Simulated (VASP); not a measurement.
# MoS₂: deformation potentials

MoS₂, R3m (no. 160), 3 atoms in the cell. LDA, deformation potentials by finite strains; PAW potentials Mo_sv, S (LDA set).

Variation: hydrostatic, xx, zz deformation; Step (strain; for the hydrostatic kind the relative change of volume): 0.01; Strains: hydrostatic, xx, zz.

## Input

INCAR.step1:
```
SYSTEM = MoS2
PREC     = Accurate       ! precision mode
ENCUT    = 340            ! plane-wave cutoff, eV
EDIFF    = 1E-8           ! SCF threshold, eV
LREAL    = .False.        ! projectors in reciprocal space
LASPH    = .True.         ! aspherical terms in the spheres
LWAVE    = .False.        ! write WAVECAR
LCHARG   = .False.        ! write CHGCAR
ALGO     = Normal         ! electronic algorithm
NELM     = 100            ! most SCF steps
ISMEAR   = 0              ! smearing method
SIGMA    = 0.01           ! smearing width, eV
EFERMI   = MIDGAP       
GGA      = CA             ! functional
IBRION   = 2              ! ionic algorithm
ISIF     = 3              ! what is computed and relaxed
NSW      = 60             ! ionic steps
EDIFFG   = -0.001         ! ionic threshold
```

INCAR.step2, as INCAR.step1 but for:
```
- IBRION = 2
- ISIF = 3
- NSW = 60
- EDIFFG = -0.001
+ ISYM = 0
+ NBANDS = 21
```

INCAR.step3, as INCAR.step2 but for:
```
- ISYM = 0
- NBANDS = 21
+ IBRION = 2
+ ISIF = 2
+ NSW = 40
+ EDIFFG = -0.001
```

INCAR.step4, as INCAR.step3 but for:
```
- IBRION = 2
- ISIF = 2
- NSW = 40
- EDIFFG = -0.001
+ ICORELEVEL = 1
+ NBANDS = 21
```

KPOINTS.step1:
```
k-points
0
Gamma
  11 11 11
```

KPOINTS.step2:
```
k-points
0
Gamma
  10 10 10
```

KPOINTS.step3:
```
k-points
0
Gamma
  8 8 8
```

KPOINTS_OPT:
```
Gamma, valence top, conduction bottom
5
Reciprocal
 0.0000000000  0.0000000000  0.0000000000 1
 0.5000000000  0.5000000000  0.5000000000 1
-0.2000000000  0.2000000000  0.0000000000 1
 0.2000000000  0.0000000000 -0.2000000000 1
 0.0000000000 -0.2000000000  0.2000000000 1
```

POSCAR.step1:
```
MoS2
1.0
    1.5800000000      0.9122134253      6.1500000000
   -1.5800000000      0.9122134253      6.1500000000
    0.0000000000     -1.8244268506      6.1500000000
Mo S
1 2
Direct
    0.0000000000      0.0000000000      0.0000000000
    0.4170000000      0.4170000000      0.4170000000
    0.2500000000      0.2500000000      0.2500000000
```

POSCAR.step2:
```
Mo S
 1.0000000000000000
     1.5622526451655649    0.9019669852096035    5.9428175956964218
    -1.5622526451655649    0.9019669852096035    5.9428175956964218
    -0.0000000000000000   -1.8039339704192070    5.9428175956964218
 Mo  S
   1   2
Direct
  0.0000811455859765  0.0000811455859765  0.0000811455859765
  0.4205442758215502  0.4205442758215504  0.4205442758215503
  0.2463745785924746  0.2463745785924746  0.2463745785924746
```

POSCAR.step3:
```
Mo S
 1.0000000000000000
     1.5570538058942045    0.8989654339568729    5.9230411827105662
    -1.5570538058942045    0.8989654339568729    5.9230411827105662
    -0.0000000000000000   -1.7979308679137458    5.9230411827105662
 Mo  S
   1   2
Direct
  0.0000811455859765  0.0000811455859765  0.0000811455859765
  0.4205442758215502  0.4205442758215502  0.4205442758215503
  0.2463745785924746  0.2463745785924746  0.2463745785924746
```

POSCAR.step4:
```
Mo S
   1.00000000000000
     1.5570538058942045    0.8989654339568729    5.9230411827105662
    -1.5570538058942045    0.8989654339568729    5.9230411827105662
     0.0000000000000000   -1.7979308679137458    5.9230411827105662
  Mo              S
     1     2
Direct
     0.0000778307358660    0.0000778307358660    0.0000778307358660
     0.4210079579799416    0.4210079579799416    0.4210079579799416
     0.2459142112841869    0.2459142112841869    0.2459142112841869
```

POSCAR.step5:
```
Mo S
 1.0000000000000000
     1.5674688428157220    0.9049785583270047    5.9626600400500349
    -1.5674688428157220    0.9049785583270047    5.9626600400500349
    -0.0000000000000000   -1.8099571166540094    5.9626600400500349
 Mo  S
   1   2
Direct
  0.0000811455859765  0.0000811455859765  0.0000811455859765
  0.4205442758215504  0.4205442758215504  0.4205442758215504
  0.2463745785924747  0.2463745785924746  0.2463745785924746
```

POSCAR.step6:
```
Mo S
   1.00000000000000
     1.5674688428157220    0.9049785583270047    5.9626600400500349
    -1.5674688428157220    0.9049785583270047    5.9626600400500349
     0.0000000000000000   -1.8099571166540094    5.9626600400500349
  Mo              S
     1     2
Direct
     0.0000837194886145    0.0000837194886145    0.0000837194886145
     0.4200830968003615    0.4200830968003615    0.4200830968003615
     0.2468331837110185    0.2468331837110185    0.2468331837110185
```

POSCAR.step7:
```
Mo S
 1.0000000000000000
     1.5466301187139093    0.9019669852096035    5.9428175956964218
    -1.5466301187139093    0.9019669852096035    5.9428175956964218
     0.0000000000000000   -1.8039339704192070    5.9428175956964218
 Mo  S
   1   2
Direct
  0.0000811455859765  0.0000811455859765  0.0000811455859765
  0.4205442758215504  0.4205442758215502  0.4205442758215504
  0.2463745785924746  0.2463745785924746  0.2463745785924747
```

POSCAR.step8:
```
Mo S
   1.00000000000000
     1.5466301187139093    0.9019669852096035    5.9428175956964218
    -1.5466301187139093    0.9019669852096035    5.9428175956964218
     0.0000000000000000   -1.8039339704192070    5.9428175956964218
  Mo              S
     1     2
Direct
     0.0004969205926972    0.0004969205926972    0.9992415546074537
     0.4205998882127401    0.4205998882127401    0.4213054261312340
     0.2459031911945571    0.2459031911945571    0.2464530192613067
```

POSCAR.step9:
```
Mo S
 1.0000000000000000
     1.5778751716172206    0.9019669852096035    5.9428175956964218
    -1.5778751716172206    0.9019669852096035    5.9428175956964218
     0.0000000000000000   -1.8039339704192070    5.9428175956964218
 Mo  S
   1   2
Direct
  0.0000811455859765  0.0000811455859765  0.0000811455859765
  0.4205442758215504  0.4205442758215502  0.4205442758215504
  0.2463745785924746  0.2463745785924745  0.2463745785924747
```

POSCAR.step10:
```
Mo S
   1.00000000000000
     1.5778751716172206    0.9019669852096035    5.9428175956964218
    -1.5778751716172206    0.9019669852096035    5.9428175956964218
     0.0000000000000000   -1.8039339704192070    5.9428175956964218
  Mo              S
     1     2
Direct
     0.9996675338715690    0.9996675338715690    0.0009158880868069
     0.4204900758850858    0.4204900758850858    0.4197897744675669
     0.2468423902433396    0.2468423902433396    0.2462943374456207
```

POSCAR.step11:
```
Mo S
 1.0000000000000000
     1.5622526451655649    0.9019669852096035    5.8833894197394576
    -1.5622526451655649    0.9019669852096035    5.8833894197394576
     0.0000000000000000   -1.8039339704192070    5.8833894197394576
 Mo  S
   1   2
Direct
  0.0000811455859765  0.0000811455859765  0.0000811455859765
  0.4205442758215501  0.4205442758215503  0.4205442758215505
  0.2463745785924746  0.2463745785924746  0.2463745785924747
```

POSCAR.step12:
```
Mo S
   1.00000000000000
     1.5622526451655649    0.9019669852096035    5.8833894197394576
    -1.5622526451655649    0.9019669852096035    5.8833894197394576
     0.0000000000000000   -1.8039339704192070    5.8833894197394576
  Mo              S
     1     2
Direct
     0.0000754893212270    0.0000754893212270    0.0000754893212270
     0.4213562363566732    0.4213562363566732    0.4213562363566732
     0.2455682743220942    0.2455682743220942    0.2455682743220942
```

POSCAR.step13:
```
Mo S
 1.0000000000000000
     1.5622526451655649    0.9019669852096035    6.0022457716533859
    -1.5622526451655649    0.9019669852096035    6.0022457716533859
     0.0000000000000000   -1.8039339704192070    6.0022457716533859
 Mo  S
   1   2
Direct
  0.0000811455859765  0.0000811455859765  0.0000811455859765
  0.4205442758215502  0.4205442758215503  0.4205442758215504
  0.2463745785924746  0.2463745785924746  0.2463745785924747
```

POSCAR.step14:
```
Mo S
   1.00000000000000
     1.5622526451655649    0.9019669852096035    6.0022457716533859
    -1.5622526451655649    0.9019669852096035    6.0022457716533859
     0.0000000000000000   -1.8039339704192070    6.0022457716533859
  Mo              S
     1     2
Direct
     0.0000853432212897    0.0000853432212897    0.0000853432212897
     0.4197390120115490    0.4197390120115490    0.4197390120115490
     0.2471756447671558    0.2471756447671558    0.2471756447671558
```

Commands (each step's output is kept before the next begins):
```
cat potpaw_LDA.64/Mo_sv/POTCAR potpaw_LDA.64/S/POTCAR > POTCAR
cp INCAR.step1 INCAR
cp KPOINTS.step1 KPOINTS
cp POSCAR.step1 POSCAR
mpirun -np 2 vasp_std > vasp.out
cp CONTCAR POSCAR
cp INCAR.step2 INCAR
cp KPOINTS.step2 KPOINTS
cp POSCAR.step2 POSCAR
mpirun -np 2 vasp_std > vasp.out
cp INCAR.step3 INCAR
cp KPOINTS.step3 KPOINTS
cp POSCAR.step3 POSCAR
mpirun -np 2 vasp_std > vasp.out
cp INCAR.step4 INCAR
cp POSCAR.step4 POSCAR
mpirun -np 2 vasp_std > vasp.out
cp INCAR.step3 INCAR
cp POSCAR.step5 POSCAR
mpirun -np 2 vasp_std > vasp.out
cp INCAR.step4 INCAR
cp POSCAR.step6 POSCAR
mpirun -np 2 vasp_std > vasp.out
cp INCAR.step3 INCAR
cp POSCAR.step7 POSCAR
mpirun -np 2 vasp_std > vasp.out
cp INCAR.step4 INCAR
cp POSCAR.step8 POSCAR
mpirun -np 2 vasp_std > vasp.out
cp INCAR.step3 INCAR
cp POSCAR.step9 POSCAR
mpirun -np 2 vasp_std > vasp.out
cp INCAR.step4 INCAR
cp POSCAR.step10 POSCAR
mpirun -np 2 vasp_std > vasp.out
cp INCAR.step3 INCAR
cp POSCAR.step11 POSCAR
mpirun -np 2 vasp_std > vasp.out
cp INCAR.step4 INCAR
cp POSCAR.step12 POSCAR
mpirun -np 2 vasp_std > vasp.out
cp INCAR.step3 INCAR
cp POSCAR.step13 POSCAR
mpirun -np 2 vasp_std > vasp.out
cp INCAR.step4 INCAR
cp POSCAR.step14 POSCAR
mpirun -np 2 vasp_std > vasp.out
```

## Result

- Gap deformation potential per relative change of volume (eV): 2.14
- The same for the direct gap at Gamma per relative change of volume (eV): -0.76
- Gap deformation potential per strain xx, mean over the states that are equal without strain (eV): 0.17
- Gap deformation potential per strain zz, mean over the states that are equal without strain (eV): 6.10

Shift of the valence top, mean over its states that are equal at rest, against the deepest core levels (eV):

| k point | per relative change of volume | per strain xx | per strain zz |
|---|---|---|---|
| 0.500 0.500 0.500 | 1.16 | 4.48 | -5.50 |

Shift of the conduction bottom, mean over its states that are equal at rest, against the deepest core levels (eV):

| k point | per relative change of volume | per strain xx | per strain zz |
|---|---|---|---|
| -0.200 0.200 0.000 | 3.30 | 5.06 | 0.60 |
| 0.200 0.000 -0.200 | 3.30 | 4.45 | 0.60 |
| 0.000 -0.200 0.200 | 3.30 | 4.45 | 0.60 |

Limits: Shifts of single edges take the deepest core levels as the reference, which a strain moves a little too; edges are followed at points of the search mesh, which may miss the true minimum.

VASP 6.6.1 took 1600 s on 2 cores (Intel Xeon 6975P-C (Granite Rapids)), a shared host.
